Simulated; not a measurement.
**Calculated with an electronic-structure code: HgSb2O6, settings compared**

Launch command:

```bash
dft run input.yaml --threads 1 --pin off --max-ram 2560MiB --backend cpu --events-out ev --progress --plain --runs-dir out
```

The input file (plane waves):

```yaml
crystal:
  lattice:
    - [2.602078, 4.506927, 0.0]
    - [-2.602078, 4.506927, 0.0]
    - [0.0, 0.0, 5.279835]
  atoms:
    - { symbol: Hg, position: [0.0, 0.0, 0.0] }
    - { symbol: Sb, position: [0.33333, 0.33334, 0.5] }
    - { symbol: Sb, position: [0.66667, 0.66666, 0.5] }
    - { symbol: O, position: [0.377, 0.623, 0.2965] }
    - { symbol: O, position: [0.0, 0.377, 0.2965] }
    - { symbol: O, position: [0.623, 0.0, 0.2965] }
    - { symbol: O, position: [0.0, 0.623, 0.7035] }
    - { symbol: O, position: [0.623, 0.377, 0.7035] }
    - { symbol: O, position: [0.377, 0.0, 0.7035] }
  symmetry: { tolerance: 0.0003 }
kpoints:
  mp_grid: { grid: [4, 4, 4], shift: [0, 0, 0] }
magnetization:
  spin_polarized: false
scf:
  occupations: { method: fermi_dirac }
hamiltonian:
  pseudopotentials: { kind: paw }
  xc: r2scan
basis:
  ecutwfc: 500
output:
  forces: true
  stress: true
  eigenvalues: true
```

Origin of the cell: a known structure type with other elements, at an estimated volume, so it need not be a known compound.

The smearing width isn't typed, so it takes its default of 0.1 eV.

Output of this run (shortened):

```
Warning: the atoms were moved onto the symmetric positions of the space group found under crystal.symmetry.tolerance 3.0e-4 (fractional; no operation is sought that the atoms, as they stand i […]
Pseudopotentials: kind: paw
Pseudopotential: Hg, paw, valence charge 20, recommended cutoff 500 eV (meta_gga), Hg.paw
Pseudopotential: Sb, paw, valence charge 15, recommended cutoff 500 eV (meta_gga), Sb.paw
Pseudopotential: O, paw, valence charge 6, recommended cutoff 500 eV (meta_gga), O.paw
Functional definition: r2SCAN
  exchange = r2scan_x(k0 = k0, k1 = k1, a1 = a1)
  correlation = r2scan_c
Crystal: 9 atoms, lattice volume = 123.837 Å³
Basis set: ecut = 500 eV, 3163 PW (Γ), exchange–correlation on 160×160×160 points (64 copies of the dense FFT grid, shifted against one another)
Bands: 52, of which v1, the nominal top of the filled ones, is band 43 counted from 1 (42 counted from 0)
[… 12 lines left out …]
Initial density: superposition of atomic densities (neutral atoms: chi_scale 0, normalization atom), corrected by the library's trained network
Functional: x = r2scan, c = r2scan; τ floored in thin density (d = 2e-4 eV/Å³)
SCF iter   1: F=—  HF=-30232.895659 eV  Δρ=1.01e-2  dr2=9.18e-2  dr2_τ=5.35e-1  defer=17
SCF iter   2: F=—  HF=-30233.085584 eV  Δρ=5.93e-3  dr2=2.28e-2  dr2_τ=2.52e-3  defer=38
SCF iter   3: F=—  HF=-30233.086201 eV  Δρ=1.09e-3  dr2=1.07e-3  dr2_τ=1.79e-4  defer=25
SCF iter   4: F=—  HF=-30233.086312 eV  Δρ=2.32e-4  dr2=4.97e-5  dr2_τ=7.61e-6  defer=25
SCF iter   5: F=—  HF=-30233.086350 eV  Δρ=8.16e-5  dr2=9.69e-6  dr2_τ=1.43e-6  defer=25
SCF iter   6: F=—  HF=-30233.086350 eV  Δρ=1.53e-5  dr2=3.65e-7  dr2_τ=2.73e-8  defer=25
SCF iter   7: F=-30233.086350 eV  HF=-30233.086350 eV  Δρ=4.60e-6  dr2=2.96e-8  dr2_τ=1.69e-9
SCF 1 converged in 7 iterations: F = -30233.086350 eV  dr2 = 2.96e-8
SCF converged after 7 iterations
Free energy (F): -30233.086350 eV
Harris-Foulkes:  -30233.086350 eV  (|F-HF|=1.86e-8)
Internal energy: -30233.086160 eV  (E = F + TS)
E sigma→0 (E₀):  -30233.086255 eV
Entropy (-TS):   -0.000190 eV (-0.021 meV/atom)
Fermi energy:    8.076541 eV
--- Per-component energies (eV) ---
  E_band       = -913.683076
  E_kinetic    = 2083.203032
  E_local      = -8662.332675  (includes V_loc(G=0)·N_el)
  E_nonlocal   = 1113.249790
  E_hartree    = 3668.243218
  E_xc         = -899.400630
  E_vxc        = -1122.828400  (∫ρ·V_xc dr)
  E_paw        = -20160.294167  (= ΣΔE_a)
  E_vpaw       = -1734.772447  (= ΣTr[D̂ρ^β])
  E_aug_tail   = 0.006753  (compensation charges beyond the density's cutoff)
  E_vtau       = 73.295914  (kinetic-family band-sum trace: ∫τ·v_τ [+ j·A + Jᵃ·Aᵃ] dr)
  E_ewald      = -7376.432983
  E_core_change = 0.671501  (= ΣΔE_core)
  E_smearing   = -0.000190  (= −TS)
  Σ components = -30233.086350   (vs F -30233.086350, Δ=0.00e0)
--- Forces (eV/Å), atoms counted from 1 ---
  atom   1  Hg     0.000000     0.000000     0.000000
[… 3 lines left out …]
  atom   5  O      0.414461    -0.717868    -1.120373
  atom   6  O      0.414461     0.717868    -1.120373
  atom   7  O     -0.414461     0.717868     1.120373
  atom   8  O      0.828923     0.000000     1.120373
  atom   9  O     -0.414461    -0.717868     1.120373
  max |Σ_I F_I| component: 5.55e-17 eV/Å
--- Stress (GPa, compression-positive) ---
        7.364353       0.000000      -0.000000
        0.000000       7.364353       0.000000
       -0.000000       0.000000       1.452040
  P = ⅓ Tr σ = 5.3936 GPa (53.936 kbar)
```

The same input was run again with these changes:

1. `scf.occupations.method` fermi_dirac → methfessel_paxton; `scf.occupations.width` default → 0.2
2. `basis.ecutwfc` 500 → "500 eV"; `total_charge` default → -1
3. `crystal.symmetry` { tolerance: 0.0003 } → { detect: false }; `basis.ecutrho_ratio` default → 6; `hamiltonian.dispersion` default → d4
4. `kpoints.mp_grid.grid` [4, 4, 4] → [6, 6, 6]

| run | end | SCF iterations | P (GPa) | max force component (eV/Å) | moment (μB) | ΔE(σ→0) (meV/atom) |
| --- | --- | --- | --- | --- | --- | --- |
| base | converged | 7 | 5.39 | 1.120 | – | 0 |
| 1 | converged | 7 | 5.39 | 1.120 | – | -0.01 |
| 2 | converged | 8 | – | 0.721 | – | – |
| 3 | converged | 7 | 4.32 | 1.115 | – | – |
| 4 | converged | 7 | 5.40 | 1.121 | – | -0.15 |

Energies are compared only where functional, datasets, charge and starting cell are the same.

Caveats of the base run: no spin-orbit coupling, though heavy elements are present.

Run 1: wide smearing.
Run 2: charged cell with a uniform background, whose pressure depends on convention; no moments, though an odd count or open d shells may carry them; the k mesh is coarse if the cell is a metal.

The base run ran for 4 s on 1 thread of AMD EPYC 9R45 96-Core Processor (Zen 5), on a shared host, peak memory 0.76 GiB, from the program's own first density.
